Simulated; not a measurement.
## Relaxing arsenic (A15)

Theory: DFT, LDA (PW92), plane waves (420 eV) with PAW, scalar-relativistic. The PAW files were generated under PBE, with cores re-solved for the functional.

k-point mesh 5×5×5, Fermi-Dirac smearing 0.1 eV, no spin polarisation. Cell and atoms relax.

Starting structure:

```yaml
crystal:
  lattice:
    - [5.2705306221, 0.0, 0.0]
    - [0.0, 5.2705306221, 0.0]
    - [0.0, 0.0, 5.2705306221]
  atoms:
    - { symbol: As, position: [0.0, 0.0, 0.0] }
    - { symbol: As, position: [0.5, 0.5, 0.5] }
    - { symbol: As, position: [0.25, 0.0, 0.5] }
    - { symbol: As, position: [0.75, 0.0, 0.5] }
    - { symbol: As, position: [0.5, 0.25, 0.0] }
    - { symbol: As, position: [0.5, 0.75, 0.0] }
    - { symbol: As, position: [0.0, 0.5, 0.25] }
    - { symbol: As, position: [0.0, 0.5, 0.75] }
hamiltonian:
  xc: lda
  pseudopotentials:
    kind: paw
    paw:
      As: "pseudopotentials/As.paw"
basis:
  ecutwfc: 420
  fft_grid_basis: typed
kpoints:
  mp_grid: { grid: [5, 5, 5], shift: [0, 0, 0] }
magnetization:
  spin_polarized: false
scf:
  occupations: { method: fermi_dirac, width: 0.1 }
relax:
  max_steps: 60
  f_tol: 0.01
  cell: {}
```

Question: The pressure at the start is 0.7 GPa. By how much does the volume change?

Answer: From 18.30 to 18.45 Å³ per atom, 0.8 %. The final cell has a = 5.285 Å.

Question: How much energy does the relaxation gain?

Answer: 0.3 meV per atom.

Path of the relaxation (the plane waves are chosen anew near the end, which can shift the energy a little):

```json
{"step": "0", "E − E(final) (meV/atom)": "0.34", "V (Å³/atom)": "18.301", "P (GPa)": "0.73", "max force (eV/Å)": "0.000"}
{"step": "1", "E − E(final) (meV/atom)": "0.04", "V (Å³/atom)": "18.449", "P (GPa)": "-0.01", "max force (eV/Å)": "0.000"}
{"step": "2", "E − E(final) (meV/atom)": "0.00", "V (Å³/atom)": "18.449", "P (GPa)": "-0.01", "max force (eV/Å)": "0.000"}
```

Cost: the run behind this (8 atoms in its input) took 20 s on 2 threads (processor not recorded). The program was a development build.
